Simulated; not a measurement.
SiRu2 and its competing phases

All numbers below come from DFT PBE, scalar-relativistic, plane waves, PAW. All cells share a 420 eV cutoff and Γ-centred k meshes spaced at most about 0.3 Å⁻¹ (about 0.25 or finer for metals, 2π included). No spin polarisation.

Energies over the elements count from the elements' standard structures at the same level, with no fitted energy shifts.

Temperature and zero-point effects are left out.

The competitors are the elements and 5 reference phases of this chemical system (from databases or known types: Si2Ru, Si3Ru2, Si3Ru5, SiRu, SiRu2), relaxed at the same level; other known phases may be missing.

The candidate was reached from: a cell proposed by chemical analogy.

```cif
data_structure
_symmetry_space_group_name_H-M 'Pnma'
_symmetry_Int_Tables_number 62
_cell_length_a 5.3033
_cell_length_b 4.0299
_cell_length_c 7.4434
_cell_angle_alpha 90.000
_cell_angle_beta 90.000
_cell_angle_gamma 90.000
_cell_volume 159.08
loop_
_atom_site_label
_atom_site_type_symbol
_atom_site_symmetry_multiplicity
_atom_site_Wyckoff_symbol
_atom_site_fract_x
_atom_site_fract_y
_atom_site_fract_z
_atom_site_occupancy
Si1 Si 4 c 0.70067 0.25000 0.59834 1
Ru1 Ru 4 c 0.66660 0.25000 0.93493 1
Ru2 Ru 4 c 0.48593 0.75000 0.71198 1
```

Problem. Where does it stand against these competitors?

Solution. Not stable. Its formation energy is -0.386 eV/atom. The lowest competing mixture at this composition is this:

```tsv
phase	space group	source	share of atoms	ΔE_f (eV/atom)
Ru	-	element	0.3333	0.000
SiRu	P2_13 (No. 198)	Materials Project	0.6667	-0.633
```

The mixture lies at -0.422 eV/atom, and the candidate lies 36 meV/atom above it. The same end was reached from a Materials Project cell. Such a margin is small enough for a metastable phase. Whether it is a true minimum wasn't tested by phonons.
